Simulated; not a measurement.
## Two states of OsO2

```
Os O
1.0
     4.55011    0.00000    0.00000
     0.00000    4.55011    0.00000
     0.00000    0.00000    2.99102
Os O
2 4
Direct
  0.00000 0.00000 0.00000
  0.50000 0.50000 0.50000
  0.30400 0.30400 0.00000
  0.69600 0.69600 0.00000
  0.80400 0.19600 0.50000
  0.19600 0.80400 0.50000
```

Method: PBE, with U_eff = 2.88 eV on Os d (all-electron-ortho-atomic projectors); PAW, plane waves to 420 eV, 5×5×8 Γ-centred mesh, gaussian occupations (width 0.0144 eV), atoms fixed.

State A: Os1 up, Os2 down (collinear spin). State B: no moments (collinear spin).

Compare the two self-consistent states.

State A is lower by 40.8 meV an atom at zero smearing.

```tsv
state	free energy (meV/atom)	largest moment in a small sphere (μB)	net moment (μB/cell)	gap on mesh (eV)	pressure (GPa)	largest force (eV/Å)
A	0.0	0.78	0.01	metal	28.6	1.10
B	40.8	0.00	0.00	metal	23.5	0.87
```

Origin: a known structure type with other elements, at an estimated volume, so it need not be a known compound. Caveats: atoms or cell far from equilibrium.

Of two timed runs behind this (inputs of 6 atoms), the shorter needed 71 s of wall time and the longer 76 s, on one thread (processor not recorded). The program was a development build.
